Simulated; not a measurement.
A relaxed cell of Sn3PbS4 is given with its symmetry left out. The cell was found from a structure generator's guess, not taken from experiment.

All numbers below come from an electronic-structure code, DFT PBE, scalar-relativistic, plane waves, PAW. Cutoff 420 eV, Γ-centred mesh, Gaussian smearing, no spin polarisation.

```
CELL_PARAMETERS angstrom
5.89457 0.00000 0.00000
0.00000 5.89457 0.00000
0.00000 0.00000 5.89457
ATOMIC_POSITIONS crystal
Sn 0.00000 0.50000 0.50000
Sn 0.50000 0.50000 0.00000
Sn 0.50000 0.00000 0.50000
Pb 0.00000 0.00000 0.00000
S 0.50000 0.00000 0.00000
S 0.00000 0.00000 0.50000
S 0.50000 0.50000 0.50000
S 0.00000 0.50000 0.00000
```

The zero of energy is the elements' standard structures at the same level; no fitted shifts are applied. The references include grey tin.

(1) Find its symmetry and describe it.

(2) How far does it lie from the elements in energy?

(3) Is it a metal?

Answers

(1) Pm-3m (No. 221), with Sn and Pb ordered on rock salt sites. Conventional cell: a = 5.895 Å. Sn is surrounded by 6 S at 2.95 Å; Pb has 6 S at 2.95 Å; around S on a site of symmetry 4/mmm lie 2 Pb at 2.95 Å and 4 Sn at 2.95 Å; S on a site of symmetry m-3m is surrounded by 6 Sn at 2.95 Å.

(2) −0.44 eV/atom.

(3) There is no gap on the 6×6×6 mesh, but valence and conduction bands meet within 0.015 eV, so at this level it has a zero gap rather than a metal's Fermi surface.

The last run used a 6×6×6 mesh for its 8-atom cell and Gaussian smearing of 0.10 eV. These runs have no spin–orbit coupling, which can matter for Pb. The zero gap may come from the functional, which often closes small gaps. The reference form of S is held partly by dispersion forces, which this level lacks. Symmetry constrained the relaxation, so the result can be a saddle point. Another cell of Sn3PbS4 relaxed alike, in Cm, lies 19 meV/atom lower, so this cell isn't the stable form at this level.

Wall time of the runs with 8 atoms in the input, where recorded: PBE single point, 5.5 s; PBE cell relaxation (2 runs), 52 s to 3 min each. They ran on one thread of Intel Xeon Platinum 8259CL (Skylake/Cascade Lake). Launch command: `dft run input.yaml --threads 1 --pin off --max-ram 2560MiB --backend cpu --events-out ev --progress --plain --runs-dir out`. The times give a sense of scale, and aren't a controlled comparison. The hosts were shared with other jobs. The program was a development build.
